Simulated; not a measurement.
Space group R-3m:H (No. 166). a = 2.687 Å, b = 2.687 Å, c = 13.714 Å, α = 90.00°, β = 90.00°, γ = 120.00°
| atom | site | symmetry | x | y | z |
| --- | --- | --- | --- | --- | --- |
| Si | 3b | -3m | 0.6667 | 0.3333 | 0.8333 |
| O | 6c | 3m | 0.0000 | 0.0000 | 0.7666 |

Equation of state of this SiO2 structure (not necessarily the ground state), with shape and atoms relaxed at each volume where symmetry leaves them free. All numbers below come from an electronic-structure code, DFT PBE+D3(BJ), scalar-relativistic, plane waves, PAW.

Settings: cutoff 420 eV, Γ-centred mesh 12×12×12 on the computed 3-atom cell, Gaussian smearing of 0.02 eV; no spin polarisation.

| V (Å³/atom) | E − E(largest V) (meV/atom) | P (GPa) | gap on mesh (eV) |
| --- | --- | --- | --- |
| 8.387 | 24.25 | 11.32 | 6.43 |
| 8.672 | 8.26 | 6.99 | 6.31 |
| 8.958 | -1.10 | 3.84 | 6.23 |
| 9.244 | -5.66 | 1.53 | 6.18 |
| 9.530 | -6.97 | 0.02 | 6.17 |
| 9.816 | -6.12 | -0.92 | 6.18 |
| 10.102 | -3.96 | -1.48 | 6.19 |
| 10.483 | 0.00 | -1.82 | 6.21 |

Question: Fit a third-order Birch–Murnaghan equation, E = E0 + (9V0B0/16)·[(x − 1)³B0' + (x − 1)²(6 − 4x)] with x = (V0/V)^(2/3), to E(V).

Answer: V0 = 9.54 Å³/atom, B0 = 40 GPa, B0' = 14.1. B0' is unusual or poorly fixed by this range.

Another cell of SiO2 relaxed alike, in P-4m2, lies 40 meV/atom lower, so this cell isn't the stable form at this level.

The cell was found from a structure generator's guess, not taken from experiment.

Timing: of two of the runs behind this (PBE+D3(BJ) cell relaxation; inputs of 3 atoms), the shorter took 8.1 s of wall time and the longer 22 s, on one thread of AMD EPYC 7R43 (Zen 3). Launch command: `dft run input.yaml --threads 1 --pin off --max-ram 2560MiB --backend cpu --events-out ev --progress --plain --runs-dir out`. The hosts were shared with other jobs. The program was a development build.
